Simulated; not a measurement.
Computed with an electronic-structure code, DFT PBE, scalar-relativistic, plane waves, PAW. Settings: cutoff 420 eV, Γ-centred meshes spaced at most about 0.3 Å⁻¹, and about 0.25 Å⁻¹ or finer for metals (2π included), Gaussian smearing. No spin polarisation.

All energies are static (0 K, no zero-point motion).

Two forms of Al2GaP2 were relaxed alike.

A.

```yaml
crystal:
  lattice:
    - [3.37348, 0.00000, 0.00000]
    - [0.00000, 3.37348, 0.00000]
    - [0.00000, 0.00000, 8.78512]
  atoms:
    - { symbol: Al, position: [0.00000, 0.00000, 0.39781] }
    - { symbol: Al, position: [0.50000, 0.50000, 0.06374] }
    - { symbol: Ga, position: [0.50000, 0.50000, 0.53180] }
    - { symbol: P, position: [0.00000, 0.00000, 0.13206] }
    - { symbol: P, position: [0.50000, 0.50000, 0.79442] }
```

B.

```yaml
crystal:
  lattice:
    - [3.88963, 0.00000, 0.00000]
    - [-1.94481, 3.36851, 0.00000]
    - [0.00000, 0.00000, 7.93322]
  atoms:
    - { symbol: Al, position: [0.33333, 0.66667, 0.38506] }
    - { symbol: Al, position: [0.66667, 0.33333, 0.61494] }
    - { symbol: Ga, position: [0.00000, 0.00000, 0.00000] }
    - { symbol: P, position: [0.33333, 0.66667, 0.71115] }
    - { symbol: P, position: [0.66667, 0.33333, 0.28885] }
```

Question: Which is lower in energy, and by how much?

Answer: B is lower, by 266 meV/atom. A has space group P4mm (No. 99), 20.0 Å³/atom and no gap on its mesh; B has space group P-3m1 (No. 164), 20.8 Å³/atom and no gap. Counting P atoms around Al and Ga (those within 1.25 times the shortest such distance or 1.15 times the sum of covalent radii; a plus sign parts nearer from farther groups; the shortest distance is added where it is long for a bond; a slash parts the counts of unlike sites), A has Al 1/5, Ga 1 and B has Al 3+1, Ga 6 from 3.2 Å. The lower one is the more open, so pressure narrows the difference. In A, Al on its first site has 1 P at 2.33 Å and 4 Ga at 2.66 Å; around Ga lie 1 P at 2.31 Å and 4 Al at 2.66 Å; P on its first site has 5 Al at 2.33–2.46 Å; 2 more sites not described. In B, around Al lie 3 P at 2.37 Å, 1 P at 2.59 Å and 3 Al at 2.89 Å; Ga is surrounded by 6 P at 3.21 Å (long contacts); around P lie 3 Al at 2.37 Å, 1 Al at 2.59 Å and 3 Ga at 3.21 Å. Both come from invented guesses.

Weakly bound directions are ill-defined at this level, which has no dispersion term (P-3m1), and this can change margins and order among such cells. In P4mm, P-3m1 an odd number of electrons in the primitive cell allows no gap without spin; a larger cell or a magnetic state could open one. Cells relaxed within their symmetry can be saddle points.
